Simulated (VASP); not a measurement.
# A VASP 6.6.1 single-point calculation on GaSb

INCAR

```
NELECT = 18.1
PREC = Accurate
LCHARG = .FALSE.
ISMEAR = -1
SIGMA = 0.02
ENCUT = 520
ISIF = 2
NSW = 0
LWAVE = .FALSE.
IBRION = -1
NELM = 120
EDIFF = 1E-7
NBANDS = 16
LREAL = .FALSE.
METAGGA = R2SCAN
ALGO = Normal
LASPH = .TRUE.
```

KPOINTS

```
KPOINTS created by Atomic Simulation Environment
0
Gamma
8 8 8
0 0 0
```

POSCAR

```
Ga Sb
 1.0000000000000000
     0.0645878467000000    3.1304666458999999    3.1304666458999999
     3.1304666458999999    0.0645878467000000    3.1304666458999999
     3.1304666458999999    3.1304666458999999    0.0645878467000000
 Ga  Sb
   1   1
Cartesian
  0.0074339788605308  0.0074339788605308  0.0074339788605308
  1.5739463057644691  1.5739463057644691  1.5739463057644696
```

The recommended PBE PAW datasets give the neutral cell 18 valence electrons.

Command

```
mpirun -np 1 vasp_std
```

OSZICAR

```
N       E                     dE             d eps       ncg     rms          rms(c)
DAV:   1     0.526083786914E+02    0.52608E+02   -0.89053E+03  2104   0.143E+03
DAV:   2    -0.324028109569E+02   -0.85011E+02   -0.81909E+02  2472   0.305E+02
DAV:   3    -0.388611557739E+02   -0.64583E+01   -0.64430E+01  2480   0.667E+01
DAV:   4    -0.389741761854E+02   -0.11302E+00   -0.11301E+00  2640   0.995E+00
DAV:   5    -0.389767016295E+02   -0.25254E-02   -0.25254E-02  2560   0.131E+00    0.277E+00
DAV:   6    -0.370738015442E+02    0.19029E+01   -0.31959E-01  2288   0.811E+00    0.193E+00
DAV:   7    -0.370724531768E+02    0.13484E-02   -0.76763E-02  2536   0.305E+00    0.491E-01
DAV:   8    -0.370730757329E+02   -0.62256E-03   -0.59011E-03  2592   0.973E-01    0.178E-01
DAV:   9    -0.370728706111E+02    0.20512E-03   -0.54822E-03  2632   0.115E+00    0.620E-02
DAV:  10    -0.370726869780E+02    0.18363E-03   -0.47179E-04  2752   0.342E-01    0.269E-02
DAV:  11    -0.370726674411E+02    0.19537E-04   -0.96316E-05  2832   0.153E-01    0.787E-03
DAV:  12    -0.370726673187E+02    0.12244E-06   -0.11199E-05  2392   0.391E-02    0.563E-03
DAV:  13    -0.370726645711E+02    0.27475E-05   -0.50338E-06  2840   0.403E-02    0.575E-04
DAV:  14    -0.370726648737E+02   -0.30260E-06   -0.33026E-07  2408   0.618E-03    0.353E-04
DAV:  15    -0.370726651705E+02   -0.29683E-06   -0.55990E-08  1360   0.394E-03    0.119E-04
DAV:  16    -0.370726651758E+02   -0.52542E-08   -0.81388E-09  1232   0.131E-03
   1 F= -.37072665E+02 E0= -.37072271E+02  d E =-.788576E-03
```

Standard output (part)

```
POSCAR found type information on POSCAR GaSb
 POSCAR found :  2 types and       2 ions
 LDA part: xc-table for (None), standard interpolation
 POSCAR, INCAR and KPOINTS ok, starting setup
 WAVECAR not read
 entering main loop
 the old and the new charge density differ
    0.277E+00
```

From OUTCAR

```
k-points           NKPTS =     65   k-points in BZ     NKDIM =     65   number of bands    NBANDS=     16

   NELECT =      18.1000    total number of electrons

   dimension x,y,z NGX =    36 NGY =   36 NGZ =   36
   dimension x,y,z NGXF=    72 NGYF=   72 NGZF=   72

  energy-cutoff  :      520.00
  volume of cell :       59.46
      direct lattice vectors                 reciprocal lattice vectors
     0.064587847  3.130466646  3.130466646    -0.164750589  0.161420165  0.161420165
     3.130466646  0.064587847  3.130466646     0.161420165 -0.164750589  0.161420165
     3.130466646  3.130466646  0.064587847     0.161420165  0.161420165 -0.164750589

 k-points in reciprocal lattice and weights: KPOINTS created by Atomic Simulation Env
   0.00000000  0.00000000  0.00000000       0.002
   0.12500000  0.00000000 -0.00000000       0.012
   0.25000000  0.00000000 -0.00000000       0.012
   0.37500000  0.00000000  0.00000000       0.012
   0.50000000  0.00000000 -0.00000000       0.006
   0.12500000  0.12500000 -0.00000000       0.012
   0.25000000  0.12500000  0.00000000       0.023
   0.37500000  0.12500000 -0.00000000       0.023
   ...

 E-fermi :   5.3787

 k-point     1 :       0.0000    0.0000    0.0000
  band No.  band energies     occupation
      1     -11.0757      2.00000
      2     -11.0757      2.00000
      3     -11.0757      2.00000
      4     -11.0244      2.00000
      5     -11.0244      2.00000
      6      -7.3805      2.00000
      7       4.1180      2.00000
      8       4.3647      2.00000
      9       4.3647      2.00000
     10       4.4591      2.00000
     11       7.1232      0.00000
     12       7.3616      0.00000
     13       7.3616      0.00000
     14      10.5525      0.00000
     15      13.2332      0.00000
     16      13.2332      0.00000

 k-point     2 :       0.1250    0.0000   -0.0000
  band No.  band energies     occupation
      1     -11.0799      2.00000
      2     -11.0740      2.00000
      3     -11.0738      2.00000
      4     -11.0247      2.00000
      5     -11.0244      2.00000
      6      -7.2156      2.00000
      7       2.3477      2.00000
      8       3.9257      2.00000
      9       4.0992      2.00000
     10       5.3901      0.72269
     11       7.4827      0.00000
     12       7.7110      0.00000
     13       8.0142      0.00000
     14      11.3917      0.00000
     15      12.3969      0.00000
     16      12.5200      0.00000

 k-point     3 :       0.2500    0.0000   -0.0000
  band No.  band energies     occupation
      1     -11.0898      2.00000
      2     -11.0702      2.00000
      3     -11.0696      2.00000
      4     -11.0251      2.00000
      5     -11.0241      2.00000
      6      -6.7464      2.00000
      7       0.2920      2.00000
      8       3.4863      2.00000
      9       3.6241      2.00000
     10       5.1890      1.99985
     11       8.0306      0.00000
     12       8.2187      0.00000
     13       9.7766      0.00000
     14      11.9021      0.00000
     15      12.1253      0.00000
     16      12.3851      0.00000

 ...

  Total        0.6630432      0.6630432      0.6630432     -0.2767279     -0.2767279     -0.2767279
  in kB       17.8667733     17.8667733     17.8667733     -7.4568804     -7.4568804     -7.4568804
  external PRESSURE =      17.8667733 kB  Pullay stress =       0.0000000 kB

 POSITION                                       TOTAL-FORCE (eV/Angst)
 -----------------------------------------------------------------------------------
      0.00743      0.00743      0.00743         0.025238      0.025238      0.025238
      1.57395      1.57395      1.57395        -0.025238     -0.025238     -0.025238
 -----------------------------------------------------------------------------------
    total drift:                                0.002056      0.002056      0.002056

  FREE ENERGIE OF THE ION-ELECTRON SYSTEM (eV)
  ---------------------------------------------------
  free  energy   TOTEN  =       -37.0726651758 eV

  energy  without entropy=      -37.0718766002  energy(sigma->0) =      -37.07227089
```

It converged. Results: pressure 1.8 GPa; largest force 0.04 eV/Å.

The cell is charged and sits in a uniform background.

On sound settings r²SCAN gives a gap of 0.09 eV on its mesh and a pressure of -1.4 GPa for the intended cell.

The run took about 1.9 min on one core of a shared host (Intel Xeon 6975P-C) and held 0.25 GiB at most.
